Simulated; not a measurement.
# Equation of state of arsenic, diamond

Level of theory: DFT, BLYP, plane waves (420 eV) with PAW, scalar-relativistic. (PAW data from PBE, frozen cores regenerated.)

The cell is scaled uniformly from the relaxed one, with fractional coordinates and shape fixed. Energies are extrapolated to zero smearing, pressures are those at the given smearing. Magnetic state: spin not included.

```tsv
V (Å³/atom)	E − E₀ (meV/atom)	P (GPa)
27.037	66.1	6.42
28.266	26.8	3.80
29.495	5.8	1.65
30.724	0.0	-0.12
31.953	6.6	-1.57
33.182	23.2	-2.76
34.411	48.1	-3.73
```

Fit a third-order Birch-Murnaghan equation.

V₀ = 30.65 Å³/atom, B₀ = 40 GPa, B₀′ = 4.0.

Cost: 7 timed runs behind this (BLYP equation of state; inputs of 2 atoms) took 1.9 to 3.3 s of wall time each (median 2.3 s), on 2 threads of Arm Neoverse N1. The hosts were shared with other jobs. The program was a development build.
